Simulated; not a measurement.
# MoOS: the cell at several levels of theory

One table from this session's results is given with a row withheld; the runs are named, their logs left out.

The runs shown are made with an electronic-structure code. PAW datasets, plane waves, zero pressure. All values are calculated for a non-magnetic cell, which may be hypothetical.

**The cell**

The sheet's in-plane cell has a = 3.151 Å, b = 3.151 Å (γ = 120.0°), and its outermost atoms lie 3.08 Å apart along the normal. Near Mo stand 3 S at 2.38 Å and 3 O at 2.38 Å; near O stand 3 Mo at 2.38 Å; near S stand 3 Mo at 2.38 Å.

Structure file:

```
CELL_PARAMETERS angstrom
3.15061 0.00000 0.00000
-1.57530 2.72851 0.00000
0.00000 0.00000 18.00000
ATOMIC_POSITIONS crystal
Mo 0.33333 0.66667 0.50000
O 0.66667 0.33333 0.58545
S 0.66667 0.33333 0.41455
```
Periodic in the plane only; c spans the vacuum.

Set-up of the first run:

input.yaml

```yaml
crystal:
  lattice:
    - [3.15060965, 0.0, 0.0]
    - [-1.575304825, 2.7285079943, 0.0]
    - [0.0, 0.0, 18.0]
  atoms:
    - { symbol: Mo, position: [0.3333333333, 0.6666666667, 0.5] }
    - { symbol: O, position: [0.6666666667, 0.3333333333, 0.5854496056] }
    - { symbol: S, position: [0.6666666667, 0.3333333333, 0.4145503944] }
  periodic: [true, true, false]
kpoints:
  mp_grid: { grid: [12, 12, 1] }
hamiltonian:
  xc: pbe
scf:
  occupations: { method: fermi_dirac, width: 0.02 }
relax:
  f_tol: 0.005
  cell: {}
output:
  write_density: true
  write_potential: true
  elf: true
  volumetric_format: npy
```

The run is started by

```console
$ dft run input.yaml --threads 4 --pin off --max-ram 5529MiB --backend cpu --events-out ev --progress --plain --runs-dir out
```

Steps of the session up to this table: Relaxation with PBE; Relaxation with r2SCAN; PBEsol: cell and atoms; Relaxation with LDA; HSE06: cell and atoms.

One table of the session follows, with a row left open; its other results are not shown here.

| level | a (Å) | area (Å²/atom) |
| --- | --- | --- |
| PBE | 3.000 | 2.598 |
| r2SCAN | ? | ? |
| PBEsol | 2.964 | 2.536 |
| LDA | 2.946 | 2.506 |
| HSE06 | 2.967 | 2.540 |

Estimate the missing values for r2SCAN.

**Answer.** a (Å): 2.991; area (Å²/atom): 2.582. In the column «a (Å)» it lies between HSE06 (2.967) and PBE (3.000).

In words: The first relaxation changed the area by -9.3 % from the start. The area runs from LDA (least) to PBE (most), a spread of 3.7 %, or 1.8 % in length if all axes shared it alike. The meshes differ: PBE 12×12×1, r2SCAN 12×12×1, PBEsol 12×12×1, LDA 12×12×1, HSE06 6×6×1.

Caveats from the session: Warnings in the runs' records: xc potential rough in thin density, slab cell height set.

Wall time of the runs with 3 atoms in the input: LDA relaxation, 14 s; PBEsol relaxation, 16 s; r2SCAN relaxation, 26 s; PBE relaxation, 36 s; HSE06 relaxation, 2.8 min. They ran on 4 threads of AMD EPYC 7R43 (Zen 3) or Intel Xeon Platinum 8259CL (Skylake/Cascade Lake). Each time covers all that its run computed. The hosts were shared, and the program was a development build.
